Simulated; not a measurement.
The cell is SnI₂ (2H monolayer); cell and atoms were relaxed with r2SCAN. In-plane lattice: a = 4.375 Å, b = 4.375 Å, γ = 120.0°; thickness between the outer nuclei 4.03 Å. Sn is surrounded by 6 I at 3.23 Å; I is surrounded by 3 Sn at 3.23 Å.

```yaml
crystal:
  lattice:
    - [4.37502, 0.00000, 0.00000]
    - [-2.18751, 3.78888, 0.00000]
    - [0.00000, 0.00000, 31.00983]
  atoms:
    - { symbol: Sn, position: [0.33333, 0.66667, 0.29023] }
    - { symbol: I, position: [0.66667, 0.33333, 0.35524] }
    - { symbol: I, position: [0.66667, 0.33333, 0.22523] }
```
The sheet repeats along a and b alone.

The questions ask for values computed with a plane-wave code on this geometry. (Calculated; non-magnetic; the phase may be known or hypothetical.)

Given (6×6×1 mesh): With PBE the valence top lies at K–Γ (0.70 of the way from K) and the conduction bottom at K, 2.08 eV higher; the smallest vertical gap, at K, is 2.45 eV.

(1) Estimate the gap with r2SCANh on 6×6×1.

(2) How does the gap change from PBE to HSE06 (6×6×1)?

(3) What does HSE06+SOC give for the gap (6×6×1 mesh)?

## Answers

(1) With r2SCANh the valence top lies at K–Γ (0.70 of the way from K) and the conduction bottom at K, 2.70 eV higher; the smallest vertical gap, at K, is 3.10 eV. The gap differs by +0.62 eV from PBE's.

(2) The HSE06 gap is indirect, 2.64 eV (K–Γ (0.70 of the way from K) to K), below the direct gap of 3.05 eV at K. The gap differs by +0.56 eV from PBE's.

(3) The HSE06+SOC gap is indirect, 2.45 eV (K–Γ (0.70 of the way from K) to K), below the direct gap of 2.74 eV at K. Spin-orbit coupling itself accounts for -0.20 eV. The gap differs by +0.37 eV from PBE's.

Only the levels marked +SOC include spin-orbit coupling.

Where an edge lies off the special points, it is a point of the mesh or the k point where a search put PBE's edge or least direct gap, reused for the other functionals, whose own edges may lie a little apart; PBE's own value is read along its path and can be a few hundredths of an eV high.

The meshes of the hybrids are coarse, so their gaps aren't converged to the digits shown.
